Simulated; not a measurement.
# Polymorphs of In₃PN₂

The calculation used an electronic-structure code, DFT PBE, scalar-relativistic, plane waves, PAW. All cells share a 420 eV cutoff and Γ-centred k meshes spaced at most about 0.3 Å⁻¹ (about 0.25 or finer for metals, 2π included). No spin polarisation.

The zero of energy is the elements' standard structures at the same level (N₂ as a molecule); no fitted shifts are applied. The references include black phosphorus.

These are static total energies at zero pressure. Larger cells and other orderings weren't all tried, so the list isn't exhaustive. The zero gap of Imm2 may come from the functional, which often closes small gaps. The reference form of P is held partly by dispersion forces, which this level lacks.

Invented guesses were relaxed alike, and ends that match in structure were merged. ΔE counts from the first row. Coordination counts N or P atoms around In (for each partner element, those within 1.25 times its shortest distance or 1.15 times the sum of covalent radii, where it is the nearest in units of that sum or under 1.3; a plus sign parts groups by distance over the sum of covalent radii; a slash parts the counts of unlike sites).

```csv
#,reached from,type and space group,atoms,Å³/atom,coordination,ΔE (meV/atom),gap on mesh (eV)
1,"Ag3AuS2 type (P1), changed on relaxing",Imm2 (No. 44),6,19.0,In 4,0,0.00
2,Bi3Pt2Pb type (Pm),Pm (No. 6),6,20.3,In 3/3+2/4+1,159,0.00
3,CsLi2Br3 type (Immm),Immm (No. 71),6,16.6,In 2+4/6,210,0.00
```

The lowest: Space group Imm2 (No. 44), orthorhombic, a = 3.765 Å, b = 11.373 Å, c = 5.330 Å. Around In on a site of symmetry m lie 3 N at 2.19–2.23 Å and 1 P at 2.56 Å; around In on a site of symmetry mm2 lie 2 N at 2.20 Å and 2 P at 2.52 Å; P has 4 In at 2.52–2.56 Å; around N lie 4 In at 2.19–2.23 Å. Its energy over the elements is +0.09 eV/atom. It can't be a ground state, since the elements alone are lower. An observed structure of this formula, if there is one, may be missing.

```
CELL_PARAMETERS angstrom
-1.88261 5.68661 2.66513
1.88261 -5.68661 2.66513
1.88261 5.68661 -2.66513
ATOMIC_POSITIONS crystal
In 0.96706 0.15249 0.81457
In 0.33792 0.15249 0.18543
In 0.56767 0.06767 0.50000
P 0.88115 0.88115 0.00000
N 0.20414 0.87587 0.32827
N 0.54760 0.87587 0.67173
```

The second: Space group Pm (No. 6), monoclinic, a = 5.668 Å, b = 3.693 Å, c = 5.934 Å, β = 100.9°. In on its first site has 3 N at 2.25–2.26 Å, 1 P at 2.68 Å and 1 P at 3.27 Å; around In on its second site lie 1 N at 2.22 Å, 2 P at 2.62 Å and 1 In at 2.81 Å; P is surrounded by 1 N at 1.74 Å and 3 In at 2.62–2.68 Å; N on its first site is surrounded by 1 P at 1.74 Å and 3 In at 2.26–2.28 Å; 2 more sites not described. Counting N or P atoms around In, the first has In 4 and the second has In 3/3+2/4+1. Cells relaxed within their symmetry can be saddle points. Some structure types and database cells were kept out of the candidates from the start, so a known form may be missing.
